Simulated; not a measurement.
Theory: DFT PBE, scalar-relativistic, plane waves, PAW. All cells share a 420 eV cutoff and Γ-centred k meshes spaced at most about 0.3 Å⁻¹ (about 0.25 or finer for metals, 2π included). No spin polarisation.

Each guess is relaxed in cell and atoms at zero pressure, on a coarse mesh first where it starts far from rest and then on a converged one. The steps can't lower the symmetry of the start, but it can rise. Energies are static (0 K, no zero-point motion).

Two unrelaxed guesses for CaZr2N2:

A.

Space group P-3m1 (No. 164). a = 4.065 Å, b = 4.065 Å, c = 6.611 Å, α = 90.00°, β = 90.00°, γ = 120.00°
```tsv
atom	site	symmetry	x	y	z
Ca	1a	-3m.	0.0000	0.0000	0.0000
Zr	2d	3m.	0.3333	0.6667	0.6315
N	2d	3m.	0.3333	0.6667	0.2460
```

B.

Space group P-6m2 (No. 187). a = 3.449 Å, b = 3.449 Å, c = 8.719 Å, α = 90.00°, β = 90.00°, γ = 120.00°
```
atom  site  symmetry       x       y       z
  Ca    1f      -6m2  0.6667  0.3333  0.5000
  Zr    2g       3m. 0.0000  0.0000  0.8564
   N    2i       3m. 0.6667  0.3333  0.8363
```

Task: Which guess leads to the lower structure, and by how much?

Result: A ends lower, by 176 meV/atom. A: P-3m1 at 18.9 Å³/atom → P-3m1 at 16.0 Å³/atom; B: P-6m2 at 18.0 Å³/atom → P-6m2 at 19.6 Å³/atom. Counting N atoms around Ca and Zr (those within 1.25 times the shortest such distance or 1.15 times the sum of covalent radii, 1.27 where that leaves under three), the end of A has Ca 6, Zr 3 and the end of B has Ca 2, Zr 3. End of A. Conventional cell: a = 3.345 Å, c = 8.233 Å. Around Ca lie 6 N at 2.54 Å and 6 Zr at 3.31 Å; around Zr lie 3 N at 2.19 Å and 3 Ca at 3.31 Å; N has 3 Zr at 2.19 Å and 3 Ca at 2.54 Å. End of B. Conventional cell: a = 3.522 Å, c = 9.104 Å. Ca is surrounded by 2 N at 2.40 Å, 6 Ca at 3.52 Å and 6 Zr at 3.61 Å; Zr is surrounded by 3 N at 2.11 Å, 1 Zr at 3.14 Å, 6 Zr at 3.52 Å and 3 Ca at 3.61 Å; N is surrounded by 3 Zr at 2.11 Å and 1 Ca at 2.40 Å.

Ends held by symmetry can be saddle points. Neither end is the lowest form computed: that has space group P6_3mc (No. 186) and lies 113 meV/atom below the better end. Some types were kept out of the candidates beforehand, so the set may lack a known form.
